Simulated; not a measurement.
# Notes on MnPPt5

```
CELL_PARAMETERS angstrom
3.95078 0.00000 0.00000
0.00000 3.95078 0.00000
0.00000 0.00000 7.12795
ATOMIC_POSITIONS crystal
Pt 0.00000 0.50000 0.27938
Pt 0.50000 0.00000 0.27938
Pt 0.00000 0.50000 0.72062
Pt 0.50000 0.00000 0.72062
Pt 0.00000 0.00000 0.00000
P 0.00000 0.00000 0.50000
Mn 0.50000 0.50000 0.00000
```

Single point with r2SCAN, no spin polarisation. Cutoff 500 eV, PAW datasets, 9×9×5 Γ-centred k mesh, fermi-dirac filling (width 0.1 eV).

Forces: The largest is on Pt1 (and as large on other atoms): 0.17 eV/Å, components (0.00, 0.00, 0.17). It makes 51° with the line to a nearest neighbour, P6 at 2.52 Å.
Stress: The pressure is -14.7 GPa (compression positive), so with the atoms held at these fractions the cell would first shrink. The principal stresses -15.5, -14.2, -14.2 GPa differ, so its shape would change too.
Formation energy: -0.04 eV an atom against the elements' usual phases (free molecules for gases, crystals otherwise, with no correction for O₂ or N₂), too near zero to call. Relaxing would lower it.
Electronic structure: It is a metal, with about 9.2 states/eV a cell as the mean within 0.25 eV of the Fermi level, mostly Mn d (59 %) and Pt d (33 %).
Charges: Bader charges in e: Mn +0.95, P +0.21, Pt -0.32 to -0.21. In the mean Mn gives up most and Pt takes most.

Origin: a known structure type with other elements, at an estimated volume, so it need not be a known compound. Caveats: no spin polarisation, so a magnetic state may lie lower.

The run behind this (7 atoms in its input) took 2.6 min of wall time on one thread (processor not recorded). The program was a development build.
